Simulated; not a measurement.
# Notes on HfPd$_{3}$

```
CELL_PARAMETERS angstrom
5.61901 0.00000 0.00000
-2.80951 4.86621 0.00000
0.00000 0.00000 9.18024
ATOMIC_POSITIONS crystal
Pd 0.50000 0.00000 0.00000
Pd 0.50000 0.50000 0.50000
Pd 0.00000 0.50000 0.00000
Pd 0.50000 0.00000 0.50000
Pd 0.50000 0.50000 0.00000
Pd 0.00000 0.50000 0.50000
Hf 0.33330 0.66670 0.25000
Hf 0.66660 0.33330 0.75000
Hf 0.00000 0.00000 0.00000
Hf 0.00000 0.00000 0.50000
Pd 0.83300 0.66600 0.25000
Pd 0.16700 0.83300 0.75000
Pd 0.33400 0.16700 0.25000
Pd 0.16700 0.33400 0.75000
Pd 0.83300 0.16700 0.25000
Pd 0.66600 0.83300 0.75000
```

Method: PBEsol, no spin polarisation; PAW, plane waves to 420 eV, 6×6×4 Γ-centred mesh, cold occupations (width 0.1264 eV), atoms fixed.

- Forces: The largest is on Pd14 (and as large on other atoms): 0.41 eV/Å, components (0.00, 0.41, 0.00). It makes 30° with the line to a nearest neighbour, Pd12 at 2.80 Å, pointing towards it.
- Electronic structure: It is a metal, with about 2.2 states/eV a cell as the mean within 0.25 eV of the Fermi level.
- Stress: The pressure is -2.6 GPa (compression positive), so with the atoms held at these fractions the cell would first shrink.
- Contacts: Pd–Pd at 2.80 Å: least valence density 0.29 e/Å³ and ELF 0.23 there. Hf–Pd at 2.81 Å: least valence density 0.28 e/Å³ and ELF 0.19 there. These are pseudo-fields; inside the PAW spheres they differ from the all-electron ones.
- Formation energy: -0.89 eV an atom against the elements' usual phases (free molecules for gases, crystals otherwise, with no correction for O₂ or N₂), so it is bound against them; other compounds may still compete. Relaxing would lower it.

Origin: a known structure type with other elements, at an estimated volume, so it need not be a known compound.

The run behind this (16 atoms in its input) took 3.3 min of wall time on one thread of Arm Neoverse V1, with a peak memory of 1 GiB. The command was `dft run input.yaml --threads 1 --pin off --max-ram 2560MiB --backend cpu --events-out ev --progress --plain --runs-dir out`. The host was shared with other jobs. The program was a development build.
